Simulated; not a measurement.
Theory: DFT PBE, scalar-relativistic, plane waves, PAW. Several structures of TiAsS₃ were relaxed, and the powder pattern of one of them was computed from 10° to 70° in 2θ (λ = 1.5406 Å; lines under 1 % are left out).

Cu Kα1 powder pattern (kinematic, no thermal factors).
```
2θ (°)  relative intensity
 26.90                  88
 33.10                  69
 38.41                 100
 47.52                  37
 55.45                  64
 62.68                  16
 66.12                  26
 69.47                  21
```

Question: Which structure gives it?
A.

```cif
data_structure
_symmetry_space_group_name_H-M 'P4mm'
_symmetry_Int_Tables_number 99
_cell_length_a 4.6304
_cell_length_b 4.6304
_cell_length_c 5.8566
_cell_angle_alpha 90.000
_cell_angle_beta 90.000
_cell_angle_gamma 90.000
_cell_volume 125.57
loop_
_atom_site_label
_atom_site_type_symbol
_atom_site_symmetry_multiplicity
_atom_site_Wyckoff_symbol
_atom_site_fract_x
_atom_site_fract_y
_atom_site_fract_z
_atom_site_occupancy
Ti1 Ti 1 b 0.50000 0.50000 0.59664 1
As1 As 1 a 0.00000 0.00000 0.90852 1
S1 S 2 c 0.50000 0.00000 0.74247 1
S2 S 1 b 0.50000 0.50000 0.23841 1
```

B.

```cif
data_structure
_symmetry_space_group_name_H-M 'Pm-3m'
_symmetry_Int_Tables_number 221
_cell_length_a 4.6832
_cell_length_b 4.6832
_cell_length_c 4.6832
_cell_angle_alpha 90.000
_cell_angle_beta 90.000
_cell_angle_gamma 90.000
_cell_volume 102.71
loop_
_atom_site_label
_atom_site_type_symbol
_atom_site_symmetry_multiplicity
_atom_site_Wyckoff_symbol
_atom_site_fract_x
_atom_site_fract_y
_atom_site_fract_z
_atom_site_occupancy
Ti1 Ti 1 b 0.50000 0.50000 0.50000 1
As1 As 1 a 0.00000 0.00000 0.00000 1
S1 S 3 c 0.50000 0.00000 0.50000 1
```

C.

```cif
data_structure
_symmetry_space_group_name_H-M 'C2/m'
_symmetry_Int_Tables_number 12
_cell_length_a 7.1437
_cell_length_b 10.4780
_cell_length_c 7.1247
_cell_angle_alpha 90.000
_cell_angle_beta 113.061
_cell_angle_gamma 90.000
_cell_volume 490.68
loop_
_atom_site_label
_atom_site_type_symbol
_atom_site_symmetry_multiplicity
_atom_site_Wyckoff_symbol
_atom_site_fract_x
_atom_site_fract_y
_atom_site_fract_z
_atom_site_occupancy
Ti1 Ti 4 g 0.50000 0.15242 0.00000 1
As1 As 4 i 0.08553 0.00000 0.19197 1
S1 S 8 j 0.27064 0.82163 0.19317 1
S2 S 4 i 0.67078 0.00000 0.23745 1
```

Answer: B. Its strongest line, at 2θ = 38.41°, has d = λ/(2 sin θ) = 2.342 Å and is the (2 0 0) reflection of the conventional Pm-3m cell with a = 4.683 Å. The others have their strongest lines at 24.5° (A); 13.5° (C).

The cells needn't be stable.
